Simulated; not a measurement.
Level of theory: DFT PBE, scalar-relativistic, plane waves, PAW. Settings: cutoff 420 eV, Γ-centred meshes spaced at most about 0.3 Å⁻¹, and about 0.25 Å⁻¹ or finer for metals (2π included), Gaussian smearing. Spin is collinear in cells that carry moments; the others ran without spin or lost their moments.

These are static total energies at zero pressure.

Problem. Order these relaxed structures of Yb4ScTl by energy, lowest first, with the energy over the lowest of them.
A. (no moments) Space group P6/mmm (No. 191), hexagonal, a = 5.518 Å, c = 6.580 Å. Around Yb lie 5 Yb at 3.19–3.31 Å, 3 Sc at 3.58 Å and 3 Tl at 3.59 Å; Sc has 2 Tl at 3.29 Å and 12 Yb at 3.58 Å; Tl has 2 Sc at 3.29 Å and 12 Yb at 3.59 Å.
B. (parallel moments up to 0.4 μB) Space group P-6m2 (No. 187), hexagonal, a = 3.611 Å, c = 16.832 Å. Yb on its first site has 3 Sc at 3.44 Å and 9 Yb at 3.61–3.74 Å; Yb on its second site is surrounded by 3 Tl at 3.31 Å and 9 Yb at 3.61–3.74 Å; around Sc lie 6 Yb at 3.44 Å and 6 Sc at 3.61 Å; Tl has 6 Yb at 3.31 Å and 6 Tl at 3.61 Å.
C. (no moments) Space group Pmmm (No. 47), orthorhombic, a = 3.313 Å, b = 5.477 Å, c = 9.768 Å. Around Yb on its first site lie 5 Yb at 3.20–3.31 Å, 4 Sc at 3.59 Å and 2 Tl at 3.65 Å; Yb on its second site is surrounded by 5 Yb at 3.18–3.31 Å, 4 Tl at 3.57 Å and 2 Sc at 3.69 Å; Sc is surrounded by 2 Sc at 3.31 Å and 12 Yb at 3.59–3.69 Å; Tl is surrounded by 2 Tl at 3.31 Å and 12 Yb at 3.57–3.65 Å.

Solution. B (0 meV/atom), A (13 meV/atom), C (51 meV/atom). Counting all near atoms (those within 1.25 times the shortest distance at each site): B has Yb 12, Sc 12, Tl 12; A has Yb 11, Sc 14, Tl 14; C has Yb 11, Sc 14, Tl 14. All come from invented guesses. The lowest form computed isn't among them: it has space group P-3m1 (No. 164), 31.6 Å³/atom and lies 15 meV/atom below the best shown.

For metals, differences of a few meV/atom aren't resolved. Spin–orbit coupling, which can matter for Tl, is left out. The 4f shell of Yb is treated without a Hubbard U. The magnetic state reached may not be the lowest. Cells relaxed within their symmetry can be saddle points. Some candidate types were left out of the draw beforehand, so a known form may be missing.
